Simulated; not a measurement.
## Is this BeH₂ structure a true minimum?

The cell was found from a structure generator's guess, not taken from experiment.

Theory: DFT PBE, scalar-relativistic, plane waves, PAW. Cutoff 420 eV; k points 6×6×4 on the computed 18-atom cell (Γ-centred); Gaussian smearing, width 0.02 eV; no spin polarisation.

The cell below (18 atoms, space group P4_2/m (No. 84)) is relaxed within its symmetry.

```
Be H
1.0
     4.45172    0.00000    0.00000
     0.00000    4.45172    0.00000
     0.00000    0.00000    7.56796
Be H
6 12
Cartesian
  0.0000 0.0000 1.8920
  0.0000 0.0000 5.6760
  3.0958 1.0753 3.7840
  1.3559 3.3764 3.7840
  3.3764 3.0958 0.0000
  1.0753 1.3559 0.0000
  3.9128 1.1179 2.6148
  0.5389 3.3338 2.6148
  3.3338 3.9128 1.1692
  1.1179 0.5389 1.1692
  3.9128 1.1179 4.9532
  0.5389 3.3338 4.9532
  3.3338 3.9128 6.3987
  1.1179 0.5389 6.3987
  2.2259 0.0000 3.7840
  2.2259 2.2259 3.7840
  2.2259 2.2259 0.0000
  0.0000 2.2259 0.0000
```

For the test it was strained at random (σ = 1.5 % a component), the atoms were moved at random (σ = 0.15 Å), and all was relaxed again on a coarse 4×4×2 mesh (in the run’s order of axes) with 0.10 eV smearing, with no symmetry imposed.

Question: What happens?

Answer: It doesn't return. The energy falls by 8 meV/atom on that mesh, the volume changes by -5.3 %, and the end has space group Pm (No. 6) at a loose tolerance. Relaxed again on a 6×4×6 mesh with 0.02 eV smearing, the new structure lies 8 meV/atom below the first (mesh in the axes of the run's cell; the cell below is made exact in the group named). Space group Pm (No. 6), monoclinic, a = 4.313 Å, b = 7.620 Å, c = 4.315 Å, β = 90.0°. Around Be on a site of symmetry 1 lie 4 H at 1.43–1.44 Å; around Be on a site of symmetry m lie 4 H at 1.40–1.47 Å; around Be on a second site of symmetry m lie 4 H at 1.41–1.45 Å; H on a site of symmetry 1 is surrounded by 2 Be at 1.42–1.43 Å; 9 more sites not described.

```xyz
18
Lattice="4.3133 0.0000 0.0000 0.0000 7.6200 0.0000 -0.0007 0.0000 4.3148" Properties=species:S:1:pos:R:3 pbc="T T T"
Be    4.2172    1.9051    0.0677
Be    4.2172    5.7149    0.0677
Be    1.3109    0.0000    3.1638
Be    2.8398    0.0000    0.8890
Be    1.1342    3.8100    1.4666
Be    3.4103    3.8100    2.9964
H     0.5518    1.1912    3.3219
H     3.6199    1.1687    1.1511
H     0.9745    2.6147    0.7104
H     3.1427    2.6459    3.7790
H     0.5518    6.4288    3.3219
H     3.6199    6.4513    1.1511
H     0.9745    5.0053    0.7104
H     3.1427    4.9741    3.7790
H     2.5521    0.0000    3.8205
H     1.6697    0.0000    1.7418
H     2.5572    3.8100    1.8260
H     0.4793    3.8100    2.7087
```

Wall times with 18 atoms in the input, where recorded: PBE single point, 2.8 s; PBE cell relaxation (3 runs), 25 to 86 s each. They ran on one thread of Arm Neoverse V1. Launch command: `dft run input.yaml --threads 1 --pin off --max-ram 2560MiB --backend cpu --events-out ev --progress --plain --runs-dir out`. The times give a sense of scale, and aren't a controlled comparison. The hosts were shared with other jobs. The program was a development build.
